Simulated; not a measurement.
CdSb2O4: competing structures

Computed with DFT PBE, scalar-relativistic, plane waves, PAW. All cells share a 420 eV cutoff and Γ-centred k meshes spaced at most about 0.3 Å⁻¹ (2π included). No spin polarisation.

Formation energies are uncorrected and refer to the elements' standard structures at the same level (O₂ as a molecule).

Temperature and zero-point effects are left out. Only the structures computed here compete, so a lower one can exist. No dispersion correction is applied, so the spacing and binding between layers, chains or molecules are poorly described (C2/m, P6mm), and this can change margins and order among such cells. Spin–orbit coupling, which can matter for Sb, is left out. Kohn–Sham gaps at this level usually fall short of measured ones. The missing spin–orbit coupling can work the other way here.

Invented guesses were relaxed alike, and ends that match in structure were merged. ΔE counts from the first row. Coordination counts O atoms around Cd and Sb (those within 1.25 times the shortest such distance or 1.15 times the sum of covalent radii). The ends were matched against large subsets of the Crystallography Open Database and the Materials Project, so a missing match doesn't prove that a structure is unreported.

```
#                            reached from  type and space group  atoms  Å³/atom  coordination  ΔE (meV/atom)  gap on mesh (eV)  in databases
1     a cell proposed by chemical analogy         Pbam (No. 55)     14     17.5    Cd 6, Sb 4              0              2.33      no match
2  MgV2O4 type (P-1), changed on relaxing         C2/m (No. 12)      7     17.1    Cd 6, Sb 3              2              2.10      no match
3                             random cell        P6mm (No. 183)      7     17.0    Cd 2, Sb 3            110              2.22      no match
```

The first two are tied within the noise. The first: Space group Pbam (No. 55), orthorhombic, a = 7.165 Å, b = 10.050 Å, c = 3.394 Å. Cd is surrounded by 6 O at 2.32–2.37 Å; Sb has 4 O at 2.08–2.18 Å; O on its first site has 2 Sb at 2.08 Å and 1 Cd at 2.37 Å; around O on its second site lie 2 Sb at 2.16–2.18 Å and 2 Cd at 2.32 Å. Its energy over the elements is −1.173 eV/atom. It lies below the elements, which doesn't yet make it stable against other compounds or structures. An observed structure of this formula, if there is one, may be missing.

```cif
data_structure
_symmetry_space_group_name_H-M 'Pbam'
_symmetry_Int_Tables_number 55
_cell_length_a 7.1649
_cell_length_b 10.0504
_cell_length_c 3.3944
_cell_angle_alpha 90.000
_cell_angle_beta 90.000
_cell_angle_gamma 90.000
_cell_volume 244.44
loop_
_atom_site_label
_atom_site_type_symbol
_atom_site_symmetry_multiplicity
_atom_site_Wyckoff_symbol
_atom_site_fract_x
_atom_site_fract_y
_atom_site_fract_z
_atom_site_occupancy
Cd1 Cd 2 a 0.50000 0.50000 0.00000 1
Sb1 Sb 4 h 0.11270 0.70600 0.50000 1
O1 O 4 g 0.69600 0.69009 0.00000 1
O2 O 4 h 0.60126 0.36086 0.50000 1
```

The second: Space group C2/m (No. 12), monoclinic, a = 11.195 Å, b = 3.415 Å, c = 6.825 Å, β = 113.3°. Cd is surrounded by 6 O at 2.35–2.36 Å; Sb has 3 O at 2.02–2.12 Å; O on its first site is surrounded by 2 Sb at 2.12 Å and 1 Cd at 2.35 Å; around O on its second site lie 1 Sb at 2.02 Å and 2 Cd at 2.36 Å. Counting O atoms around Cd and Sb, the first has Cd 6, Sb 4 and the second has Cd 6, Sb 3. Cells relaxed within their symmetry can be saddle points.
